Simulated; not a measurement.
Theory: DFT PBE, scalar-relativistic, plane waves, PAW, and for the lanthanide a 4f-in-core norm-conserving potential. Several structures of DyCu from a search were relaxed, and the powder pattern of one of them was computed from 10° to 70° in 2θ (λ = 1.5406 Å).

Cu Kα1 powder pattern (kinematic, no thermal factors).
| 2θ (°) | relative intensity |
| --- | --- |
| 28.96 | 100 |
| 38.09 | 4 |
| 38.32 | 65 |
| 44.34 | 36 |
| 48.74 | 24 |
| 55.14 | 8 |
| 60.02 | 14 |
| 63.31 | 11 |
| 63.64 | 22 |
| 69.30 | 11 |

Question: Which structure gives it?
A.

```
Dy Cu
1.0
     4.69350    0.00000    0.00000
    -2.34675    4.06469    0.00000
     0.00000    0.00000    4.72172
Dy Cu
2 2
Cartesian
  0.0000 2.7098 1.1804
  2.3467 1.3549 3.5413
  0.0000 0.0000 2.3609
  0.0000 0.0000 0.0000
```

B.

```
Dy Cu
1.0
     3.46224    0.00000    0.00000
     0.00000    3.46224    0.00000
     0.00000    0.00000    3.46224
Dy Cu
1 1
Direct
  0.50000 0.50000 0.50000
  0.00000 0.00000 0.00000
```

C.

```
Dy Cu
1.0
     3.79590    0.00000    0.00000
    -1.89795    3.28735    0.00000
     0.00000    0.00000    3.72986
Dy Cu
1 1
Direct
  0.00000 0.00000 0.50000
  0.66667 0.33333 0.00000
```

Answer: A. Its strongest line, at 2θ = 28.96°, has d = λ/(2 sin θ) = 3.080 Å and is the (1 0 1) reflection of the conventional P6_3/mmc cell with a = 4.693 Å, c = 4.722 Å. The others have their strongest lines at 36.4° (P-6m2); 36.7° (Pm-3m). In energy it lies 175 meV/atom above the lowest of those shown.

These are computed cells and needn't be stable.

The lanthanide is trivalent by construction, without f bands, f moments or other valences.

Run times: 3 of the runs behind this (PBE cell relaxation; inputs of 2 to 4 atoms) took 38 s to 2.1 min of wall time each, on one thread of Arm Neoverse V2. Launch command: `dft run input.yaml --threads 1 --pin off --max-ram 2816MiB --backend cpu --events-out ev --progress --plain --runs-dir out`. The hosts were shared, so the times are rough. The program was a development build.
